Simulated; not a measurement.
All numbers below come from DFT PBE, scalar-relativistic, plane waves, PAW. All cells share a 420 eV cutoff and Γ-centred k meshes spaced at most about 0.3 Å⁻¹ (about 0.25 or finer for metals, 2π included). No spin polarisation.

All energies are static (0 K, no zero-point motion).

Question: Order these relaxed structures of Cd3SnS4 by energy, lowest first, with the energy over the lowest of them.
A.

```
Cd Sn S
1.0
     4.61364    0.00000    0.00000
    -2.30682    3.99553    0.00000
     0.00000    0.00000   11.32093
Cd Sn S
3 1 4
Cartesian
  2.3068 1.3318 8.5363
  2.3068 1.3318 2.7847
  0.0000 0.0000 0.0000
  0.0000 0.0000 5.6605
  0.0000 0.0000 2.7759
  0.0000 0.0000 8.5450
  2.3068 1.3318 0.0000
  2.3068 1.3318 5.6605
```

B.

```
Cd Sn S
1.0
    -3.04376    3.04376    6.04917
     3.04376   -3.04376    6.04917
     3.04376    3.04376   -6.04917
Cd Sn S
3 1 4
Direct
  0.25000 0.75000 0.50000
  0.50000 0.50000 0.00000
  0.75000 0.25000 0.50000
  0.00000 0.00000 0.00000
  0.13389 0.13389 0.53229
  0.60160 0.60160 0.46771
  0.39840 0.86611 0.00000
  0.86611 0.39840 0.00000
```

Answer: B (0 meV/atom), A (47 meV/atom). Forms: B I-42m; A P-6m2. Counting S atoms around Cd and Sn (those within 1.25 times the shortest such distance or 1.15 times the sum of covalent radii): B has Cd 4, Sn 4; A has Cd 5, Sn 5. Both come from invented guesses.

Cells relaxed within their symmetry can be saddle points. Some types were kept out of the candidates beforehand, so the set may lack a known form.
